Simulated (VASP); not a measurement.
**Mn2O3: single point with VASP**

System: Mn2O3, a cell derived from the structure in space group 167 by a strain and random displacements, 10 atoms in the cell.

VASP input. INCAR
```
PREC = Normal
GGA = PE
LASPH = .TRUE.
LREAL = .FALSE.
ADDGRID = .TRUE.
GGA_COMPAT = .FALSE.
ISYM = 0
ISMEAR = -1
SIGMA = 0.15
EDIFF = 1E-8
NELM = 150
NELMIN = 6
ALGO = Normal
ISIF = 2
IBRION = -1
NSW = 0
LMAXMIX = 4
ISPIN = 2
LORBIT = 11
MAGMOM = -5 -5 5 5 0 0 0 0 0 0
ISTART = 1
ICHARG = 0
ENCUT = 1600.0
NBANDS = 61
```

KPOINTS
```
mesh
0
Gamma
3 3 3
0 0 0
```

POSCAR
```
Mn2O3
1.0
    -2.557102    4.462684   -0.036818
    -5.094167    0.011568   -0.063812
    -2.492695    1.486286    4.605474
Mn O
4 6
Direct
  0.196305 0.675086 0.291803
  0.704131 0.155366 0.809033
  0.015185 0.443795 0.919843
  0.533635 0.958160 0.387036
  0.782855 0.885287 0.602245
  0.629572 0.349452 0.108849
  0.306957 0.053445 0.109558
  0.409047 0.581878 0.585073
  0.118199 0.259370 0.594449
  0.926570 0.772253 0.099080
```

Potentials (PBE.64), in the order of POSCAR: Mn_pv O

The WAVECAR comes from an earlier, cheaper step on the same cell.

Results

```json
{
 "Pressure": "-54.2 kbar",
 "Free energy TOTEN": "-81.7909 eV",
 "Net moment": "-0.19 μB",
 "Valence electrons": "88",
 "Irreducible k-points": "14"
}
```

```tsv
atom	Fx (eV/Å)	Fy (eV/Å)	Fz (eV/Å)	moment (μB)
Mn1	-0.178	1.589	1.582	-3.46
Mn2	-0.708	-0.180	-0.966	-3.64
Mn3	-0.096	-0.103	-0.991	3.78
Mn4	-0.107	-1.199	0.859	3.13
O5	0.276	0.240	-0.020	0.01
O6	0.092	-0.793	-0.138	0.00
O7	-0.078	0.402	0.016	-0.01
O8	-0.196	0.235	0.089	0.02
O9	0.097	0.081	-0.254	0.00
O10	0.897	-0.272	-0.177	-0.02
```
Site moments are counted near each atom and needn't add up to the net moment.

Stress in kB (compression positive), XX YY ZZ XY YZ ZX:
```
-72.01  -53.30  -37.15  17.44  15.45  -13.59
```

VASP prints the stress at a fixed plane-wave basis, so it holds the Pulay stress of this cutoff.

The k-mesh is coarse, so these values belong to this mesh and can lie far from the converged ones. One magnetic order was tried; another may lie lower.
